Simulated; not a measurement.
All numbers below come from DFT PBE, scalar-relativistic, plane waves, PAW, and for the lanthanide a 4f-in-core norm-conserving potential. Settings: cutoff 660 eV, Γ-centred meshes spaced at most about 0.3 Å⁻¹, and about 0.25 Å⁻¹ or finer for metals (2π included), Gaussian smearing. No spin polarisation.

All energies are static (0 K, no zero-point motion).

Task: Order these relaxed structures of PrBOs₄ by energy, lowest first, with the energy over the lowest of them.
1.

```
CELL_PARAMETERS angstrom
3.74133 0.00000 0.00000
0.00000 3.74133 0.00000
0.00000 0.00000 7.68483
ATOMIC_POSITIONS crystal
Pr 0.50000 0.50000 0.50000
B 0.00000 0.00000 0.00000
Os 0.50000 0.00000 0.83525
Os 0.00000 0.50000 0.16475
Os 0.50000 0.00000 0.16475
Os 0.00000 0.50000 0.83525
```

2.

```
CELL_PARAMETERS angstrom
0.00000 3.72965 3.72965
3.72965 0.00000 3.72965
3.72965 3.72965 0.00000
ATOMIC_POSITIONS crystal
Pr 0.00000 0.00000 0.00000
B 0.75000 0.75000 0.75000
Os 0.37611 0.37611 0.37611
Os 0.87166 0.37611 0.37611
Os 0.37611 0.37611 0.87166
Os 0.37611 0.87166 0.37611
```

Result: 1 (0 meV/atom), 2 (419 meV/atom). Forms: cell 1 P4/mmm; cell 2 F-43m. Both come from invented guesses. Even the lowest of the cells shown lies +0.58 eV/atom against the elements.

Spin–orbit coupling, which can matter for Os, is left out. Cells relaxed within their symmetry can be saddle points. Some types were kept out of the candidates beforehand, so the set may lack a known form.

The lanthanide is trivalent by construction, without f bands, f moments or other valences. The reference runs of the other elements, and any phases without the lanthanide, used 420 eV, which shifts energies against them by under 10 meV/atom. The lanthanide's reference is the lowest of its hcp, dhcp and fcc cells.
